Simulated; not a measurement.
**ThPd2Ge2 (ThCr2Si2 type): a single-point run**

Aim: a sound single-point run of ThPd2Ge2 (ThCr2Si2 type). The structure is shown as the input types it.

Computed with an electronic-structure code (DFT PBE, scalar-relativistic, plane waves, PAW, unless a step's input says otherwise).

14 further runs of the same task are left out: 14 set aside as unsound or not needed.

## Step 1: The starting structure

It takes space group I4/mmm (No. 139, tetragonal). Conventional cell: a = 4.292 Å, b = 4.292 Å, c = 10.119 Å, α = 90.00°, β = 90.00°, γ = 90.00°. Th (site symmetry 4/mmm) is surrounded by 8 Ge at 3.27 Å and 8 Pd at 3.32 Å. Around Pd (site symmetry -4m2) lie 4 Ge at 2.51 Å. Around Ge (site symmetry 4mm) lie 1 Ge at 2.44 Å and 4 Pd at 2.51 Å.

As a file:

```cif
data_structure
_symmetry_space_group_name_H-M 'I4/mmm'
_symmetry_Int_Tables_number 139
_cell_length_a 4.2917
_cell_length_b 4.2917
_cell_length_c 10.1195
_cell_angle_alpha 90.000
_cell_angle_beta 90.000
_cell_angle_gamma 90.000
_cell_volume 186.39
loop_
_atom_site_label
_atom_site_type_symbol
_atom_site_symmetry_multiplicity
_atom_site_Wyckoff_symbol
_atom_site_fract_x
_atom_site_fract_y
_atom_site_fract_z
_atom_site_occupancy
Th1 Th 2 a 0.00000 0.00000 0.00000 1
Pd1 Pd 4 d 0.00000 0.50000 0.25000 1
Ge1 Ge 4 e 0.00000 0.00000 0.37933 1
```

## Step 2: The calculation

Contents of input.yaml:

```yaml
crystal:
  lattice:
    - [-2.14586019035, 2.14586019035, 5.05973120155]
    - [2.14586019035, -2.14586019035, 5.05973120155]
    - [2.14586019035, 2.14586019035, -5.05973120155]
  atoms:
    - { symbol: Th, position: [-1.054948430198e-18, -1.054948430198e-18, -2.131954365233e-34] }
    - { symbol: Pd, position: [0.75, 0.25, 0.5] }
    - { symbol: Pd, position: [0.25, 0.75, 0.5] }
    - { symbol: Ge, position: [0.3793300489187, 0.3793300489187, -2.338633387137e-34] }
    - { symbol: Ge, position: [0.6206699510813, 0.6206699510813, -1.603843235153e-34] }
basis:
  ecutwfc: "520 ev"
  ecutrho_ratio: 4
kpoints:
  mp_grid: { grid: [8, 8, 8] }
hamiltonian:
  xc: pbe
scf:
  occupations: { method: gaussian, width: 0.05 }
  max_iter: 80
output:
  forces: true
  stress: true
```

On the command line:

```sh
$ dft run input.yaml --threads 8 --pin off --max-ram 12288MiB --backend cpu --events-out ev --progress --plain --runs-dir out
```

Output:

```text
Error: YAML parse error: error: line 13 column 12: unknown unit factor `ev` — a unit is read by its exact case: `eV` is a unit here, `ev` is not
  --> <input>:13:12
   |
11 |     - { symbol: Ge, position: [0.6206699510813, 0.6206699510813, -1.60384323…
12 | basis:
13 |   ecutwfc: "520 ev"
   |            ^ unknown unit factor `ev` — a unit is read by its exact case: `eV` is a unit here, `ev` is not
14 |   ecutrho_ratio: 4
15 | kpoints:
   |
```

Run time: 0.02 s. Hardware: 8 threads of Arm Neoverse V2, shared host; peak memory 0.021 GiB.

## Step 3: Diagnosis

The program refused the input before any cycle. Its message: «line 13 column 12: unknown unit factor `ev` — a unit is read by its exact case: `eV` is a unit here, `ev` is not»

A slip in the unit of the value.

Remedy: give the value in a unit that the key reads.

## Step 4: What came out

| quantity | value |
| --- | --- |
| ending | refused |
| cause | wrong unit |

In words: No usable result came of this input.
